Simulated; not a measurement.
**CdTe (zincblende): gap against strain (uniaxial along [111], other directions held)**

CdTe in the zincblende structure, relaxed with r2SCAN in a plane-wave code, then strained (uniaxial along [111], other directions held; changes of length per length, axes as in the cell below) with the atoms relaxed again within the symmetry that is left. It is cubic, F-43m (No. 216); a = 6.560 Å in the conventional setting, 35.29 Å³ an atom. Cd is surrounded by 4 Te at 2.84 Å; Te is surrounded by 4 Cd at 2.84 Å. Calculated for a static, non-magnetic cell.

```
CELL_PARAMETERS angstrom
0.00000 3.27996 3.27996
3.27996 0.00000 3.27996
3.27996 3.27996 0.00000
ATOMIC_POSITIONS crystal
Cd 0.00000 0.00000 0.00000
Te 0.25000 0.25000 0.25000
```

Gaps are the least over each mesh (PBE 6×6×6, r2SCAN 6×6×6, HSE06 4×4×4 when unstrained) and the special points, which keep their unstrained names; stress is the change from the unstrained cell, compression positive.

```
strain (%)  gap, PBE (eV)  gap, r2SCAN (eV)  gap, HSE06 (eV)  edges, HSE06  stress along the strain, r2SCAN (GPa)  energy rise, r2SCAN (meV/atom)
     -2.15          0.657             1.154            1.523             Γ                                  +1.46                             3.3
     -1.18          0.659             1.158            1.526             Γ                                  +0.80                             1.0
      -1.0          0.659             1.158            1.526             Γ                                  +0.67                             0.7
     -0.58          0.660             1.160            1.527             Γ                                  +0.39                             0.2
       0.0          0.662             1.161            1.527             Γ                                   0.00                             0.0
     +4.02          0.478             0.957            1.311             Γ                                  -2.53                            11.7
     +5.99          0.397             0.860            1.208             Γ                                  -3.62                            25.2
```

Question: Estimate the row for a strain of -0.5 %.

Answer:
```
strain (%)  gap, PBE (eV)  gap, r2SCAN (eV)  gap, HSE06 (eV)  edges, HSE06  stress along the strain, r2SCAN (GPa)  energy rise, r2SCAN (meV/atom)
      -0.5          0.660             1.160            1.527             Γ                                  +0.34                             0.2
```

Between zero and the nearest strains the slope of the HSE06 gap against strain is +0.001 eV per percent for negative and -0.054 for positive strain.

No spin-orbit coupling is included; it can move band edges with weight on the heavy atoms by tenths of an eV.

The meshes of the hybrids are coarse, so their gaps aren't converged to the digits shown.

Wall times with 2 atoms in the input: PBE single point (8 runs), 0.68 to 2.7 s each on 2 to 4 threads; r2SCAN single point (8 runs), 1.5 to 6.4 s each on 2 to 4 threads; HSE06 single point (8 runs), 11 to 36 s each on 2 to 4 threads, plus one NVIDIA H100 GPU for one of the runs. They ran on 2 to 4 threads of various AMD EPYC and Intel Xeon processors (where recorded), plus one NVIDIA H100 GPU for one of the runs. This isn't a like-for-like benchmark. Some hosts were shared, so the times are rough. The program was a development build.
